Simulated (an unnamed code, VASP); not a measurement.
# One calculation of PtS, two programs

```
Pt S
1.0
     0.00000    2.48156    2.48156
     2.48156    0.00000    2.48156
     2.48156    2.48156    0.00000
Pt S
1 1
Cartesian
  0.0000 0.0000 0.0000
  2.4816 2.4816 2.4816
```

Change from the starting cell: volume scaled by 0.95.

Alike in both runs: task single point; functional PBE; k mesh 13 × 13 × 13; occupations fermi-dirac, width 0.05 eV; no spin polarisation.

|  | VASP | unnamed code |
| --- | --- | --- |
| version | VASP 6.6.1 | unnamed code |
| potentials or method | VASP PAW PBE potentials, release 64 (Pt, S), cutoff 520 eV | all-electron LAPW, scalar-relativistic |

```csv
,VASP,unnamed code,unnamed code less VASP
pressure (GPa),8.5,8.8,+0.29
```

The unnamed code ran all-electron here, so the differences hold the error of VASP's frozen core and of both bases.

Spin-orbit coupling is left out, which matters for the levels of Pt.
